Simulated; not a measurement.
A trial cell of AlGa3N4, before relaxation:

```
CELL_PARAMETERS angstrom
3.41258 0.00000 0.00000
0.00000 3.41258 0.00000
0.00000 0.00000 9.65224
ATOMIC_POSITIONS crystal
Al 0.50000 0.50000 0.00000
Ga 0.00000 0.00000 0.75000
Ga 0.00000 0.00000 0.25000
Ga 0.50000 0.50000 0.50000
N 0.50000 0.00000 0.87500
N 0.00000 0.50000 0.12500
N 0.50000 0.00000 0.37500
N 0.00000 0.50000 0.62500
```

The calculation used DFT PBE, scalar-relativistic, plane waves, PAW. Cutoff 420 eV, Gaussian smearing, Γ-centred meshes. Cell and atoms relax first on a coarse mesh and then on a converged one. In between, the cell is made exact in the group found at 0.06 Å. The steps can't lower the symmetry of their start. No spin polarisation.

A guess keeps its type if space group and coordination stay and the shape of the cell changes little (axis ratios within about 15 %, angles within 6°); the volume may change.

Task: Will the relaxed cell still be of the starting type?

Result: It keeps its type. The symmetry stays P-4m2 (No. 115). The volume per atom shrinks by 18.3 %, from 14.1 to 11.5 Å³. The shortest distance goes from 2.09 Å (Al–N and Ga–N) to 1.91 Å (Al–N). The ratio c/a of the conventional cell changes by a factor of 1.00. Counting neighbours within 15 % of an atom's shortest distance, the start has Al 4, Ga 4, N 4 and the end Al 4, Ga 4, N 4.

The zero of energy is the elements' standard structures at the same level (N₂ as a molecule); no fitted shifts are applied.

Task: At what energy does it end?

Result: −0.663 eV/atom. It lies below the elements, which doesn't yet make it stable against other compounds or structures.

The last run used an 8×8×4 mesh (in the run's order of axes) for its 8-atom cell and Gaussian smearing of 0.02 eV. A later test with randomly moved atoms came back to the same energy, though modes that don't fit the test's cell weren't probed.

Wall time of the runs with 8 atoms in the input, where recorded: PBE single point, 2.3 s; PBE cell relaxation (2 runs), 10 to 17 s each. They ran on one thread of AMD EPYC 9B45 (Zen 5). Launch command: `dft run input.yaml --threads 1 --pin off --max-ram 2560MiB --backend cpu --events-out ev --progress --plain --runs-dir out`. This isn't a like-for-like benchmark. The hosts were shared with other jobs. The program was a development build.
